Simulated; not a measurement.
input.yaml

```yaml
crystal:
  lattice:
    - [3.1384224961, 0.0, 0.0]
    - [-1.5692112481, 2.7179536094, 0.0]
    - [0.0, 0.0, 4.8538064694]
  atoms:
    - { symbol: Ge, position: [0.3333333333, 0.6666666667, 0.25] }
    - { symbol: Ge, position: [0.6666666667, 0.3333333333, 0.75] }
hamiltonian:
  xc: blyp
  pseudopotentials:
    kind: paw
    paw:
      Ge: "pseudopotentials/Ge.paw"
basis:
  ecutwfc: 420
  fft_grid_basis: typed
kpoints:
  mp_grid: { grid: [13, 13, 7], shift: [0, 0, 0] }
magnetization:
  spin_polarized: false
scf:
  occupations: { method: fermi_dirac, width: 0.1 }
  lower_state_search: "off"
output:
  stress: true
```

Terminal output

```
Engine: dft, aarch64-unknown-linux-gnu
Pseudopotentials: kind: paw
Pseudopotential: Ge, paw, valence charge 14, recommended cutoff 420 eV (normal) 
Functional definition: BLYP
  parameter beta = 0.0042
  parameter a = 0.04918
  parameter b = 0.132
  parameter c = 0.2533
  parameter d = 0.349
  exchange = b88_x(beta = beta)
  correlation = lyp_c(a = a, b = b, c = c, d = d)
Crystal: 2 atoms, lattice volume = 41.403 Å³
Basis set: ecut = 420 eV, 797 PW (Γ), exchange–correlation on 48×48×72 points (8 copies of the dense FFT grid, shifted against one another)
Bands: 18, of which v1, the nominal top of the filled ones, is band 14 counted from 1 (13 counted from 0)
Symmetry: 24 space group operations
Space group: P63/mmc (ITA 194), of the structure as read, at distance tolerance 3.5e-5 Å
k-points: 84 of 1183
Non-local potential: Ge, projectors of the file, l = 0: 2, l = 1: 2, l = 2: 3, l = 3: 1
PAW form: soft (Blöchl's): semilocal exchange-correlation on the pseudo side does not see the compensation charge
PAW frozen core: Ge, regenerated for the run's functional, and the local potential with it (the file was generated under x = pbe(κ = 0.804, μ = 0.2195149727645171), c = pbe(β = 0.06672455060314922))
PAW one-centre angular grid: Ge, 590 points (default); XC on 64 Gauss nodes
Initial density: superposition of atomic densities (neutral atoms: chi_scale 0, normalization atom), corrected by the library's trained network
Initial wavefunctions: pseudopotential atomic-orbital guess
Functional: x = b88, c = lyp
SCF iter   1: F=—  HF=-8609.415927 eV  |F-HF|=—  |Δ(HF+E_count)|=         —  Δρ=7.91e-3  dr2=2.26e-2  ethr=1.77e-3  ⟨swp⟩=4.8  Hψ=6163  notcnv=0
SCF iter   2: F=—  HF=-8609.411594 eV  |F-HF|=—  |Δ(HF+E_count)|=   4.33e-3  Δρ=5.20e-3  dr2=1.09e-2  ethr=8.06e-5  ⟨swp⟩=1.0  Hψ=2184  notcnv=0
SCF iter   3: F=—  HF=-8609.409220 eV  |F-HF|=—  |Δ(HF+E_count)|=   2.37e-3  Δρ=5.71e-4  dr2=8.19e-5  ethr=3.91e-5  ⟨swp⟩=2.0  Hψ=1815  notcnv=0
SCF iter   4: F=—  HF=-8609.409311 eV  |F-HF|=—  |Δ(HF+E_count)|=   9.14e-5  Δρ=4.90e-4  dr2=4.14e-5  ethr=2.92e-7  ⟨swp⟩=2.0  Hψ=2695  notcnv=0
SCF iter   5: F=—  HF=-8609.409251 eV  |F-HF|=—  |Δ(HF+E_count)|=   6.06e-5  Δρ=1.10e-4  dr2=1.92e-6  ethr=1.48e-7  ⟨swp⟩=2.0  Hψ=2658  notcnv=0
SCF iter   6: F=-8609.409249 eV  HF=-8609.409249 eV  |F-HF|=3.01e-8  |Δ(HF+E_count)|=   1.43e-6  Δρ=6.30e-6  dr2=1.10e-8  ethr=3.57e-10  ⟨swp⟩=2.8  Hψ=5844  notcnv=0
SCF 1 converged in 6 iterations: F = -8609.409249 eV  dr2 = 1.10e-8
SCF converged after 6 iterations
Free energy (F): -8609.409249 eV
Harris-Foulkes:  -8609.409249 eV  (|F-HF|=3.01e-8)
Internal energy: -8609.376358 eV  (E = F + TS)
E sigma→0 (E₀):  -8609.392804 eV
Entropy (-TS):   -0.032891 eV (-16.445 meV/atom)
Fermi energy:    10.201291 eV
--- Per-component energies (eV) ---
  E_band       = -250.991625
  E_kinetic    = 220.242814
  E_local      = -4401.461876  (includes V_loc(G=0)·N_el)
  E_nonlocal   = 819.694619
  E_hartree    = 1921.338314
  E_xc         = -148.324628
  E_vxc        = -124.560714  (∫ρ·V_xc dr)
  E_paw        = -4053.645375  (= ΣΔE_a)
  E_vpaw       = -607.574707  (= ΣTr[D̂ρ^β])
  E_aug_tail   = 0.000529  (compensation charges beyond the density's cutoff)
  E_ewald      = -2967.442092
  E_core_change = 0.221336  (= ΣΔE_core)
  E_smearing   = -0.032891  (= −TS)
  E_closure    = 0.000000  (closes the sum)
  Σ components = -8609.409249   (vs F -8609.409249, Δ=0.00e0)
--- Stress (GPa, compression-positive) ---
        1.836592       0.000000      -0.000000
        0.000000       1.836592       0.000000
       -0.000000       0.000000       2.736833
  P = ⅓ Tr σ = 2.1367 GPa (21.367 kbar)
```

The BLYP equation of state behind this (2 atoms in its input) took 1.5 s (wall time) on 2 threads of Arm Neoverse V2. The host was shared with other jobs. The program was a development build.
